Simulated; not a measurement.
# Understanding SrTe (WC-type structure) from first principles

Computed with an electronic-structure code (plane waves, PAW, 420 eV cutoff): PBEsol, scalar-relativistic, no spin polarisation, Γ-centred 8×8×8 mesh, 0.05 eV Gaussian smearing; PAW files: the program's generated set soft_2.

This is a trial structure: the heavier alkaline earths' oxides and chalcogenides take the rock-salt structure.

The relaxed structure (symmetry read at 0.01 Å). It takes space group P-6m2 (No. 187, hexagonal). The conventional cell has a = 4.507 Å, b = 4.507 Å, c = 4.164 Å, α = 90.00°, β = 90.00°, γ = 120.00°. Sr (site symmetry -6m2) has 6 Te at 3.33 Å as nearest neighbours. Te (site symmetry -6m2) has 6 Sr at 3.33 Å as nearest neighbours. (Shells end 15 % past the nearest neighbour.)

Q: Should it be a metal or an insulator?

A: Formal charges Sr²⁺, Te²⁻ balance and leave closed shells on every ion, so a band insulator is expected, and the gap is 1.72 eV.

Q: What fixes the bond lengths?

A: Shannon's ionic radii give a check on the bond lengths: Sr²⁺ with 6 neighbours 1.18 Å + Te²⁻ 2.21 Å = 3.39 Å against a computed mean of 3.33 Å. Sums and bonds agree within 3 %, so ion sizes set the bond lengths.

Q: How stiff is it, in energy terms?

A: B0·V0 = 33.6 GPa × 36.60 Å³ = 7.67 eV/atom sets the scale: near the minimum ΔE ≈ ½ B0 V0 x², with x = V/V0 − 1, and a pressure of 0.3 GPa squeezes the volume by about 1 %. At the ends of the curve: x = −3.9 % predicts 5.9 meV/atom and the run gives 6.3; x = +4.1 % predicts 6.4 meV/atom and the run gives 6.0. The lopsidedness is anharmonic: atoms resist being pushed together more than being pulled apart.

Q: Which Debye temperature follows from the elastic moduli?

A: K = 34 GPa and G = 18.2 GPa (Hill). With a density of 4.879 g/cm³ (mean mass 107.6 u, 36.63 Å³/atom), K = 34.0 and G = 18.17 GPa from the unrounded constants, v_l = √((K + 4G/3)/ρ) = 3450 m/s and v_t = √(G/ρ) = 1930 m/s. The mean [(1/v_l³ + 2/v_t³)/3]^(−1/3) is 2150 m/s, and θ_D = (ħ/k_B)(6π²/V)^(1/3) v_m ≈ 190 K, with V the volume an atom.

All results together:

```
Volume                                                : 36.63 Å³/atom
Band gap                                              : 1.72 eV
Smallest direct gap                                   : 1.72 eV
Formation energy from the elements (0 K, uncorrected) : -1.60 eV/atom
Bulk modulus (Birch–Murnaghan)                        : 34 GPa
Pressure derivative B0′                               : 4.0
Shear modulus (Hill)                                  : 18.2 GPa
Young's modulus                                       : 46 GPa
Poisson's ratio                                       : 0.27
Elastically stable                                    : yes
```

Semilocal functionals underestimate band gaps, commonly by a third or more. These numbers lack spin–orbit coupling.

Wall time of the runs with 2 atoms in the input, where recorded: PBEsol fixed-volume relaxation (4 runs), 7.8 to 11 s each; PBEsol single point, 12 s; PBEsol elastic-constant run, 84 s. They ran on 4 threads (processor not recorded). Each time covers all that its run computed. The program was a development build.
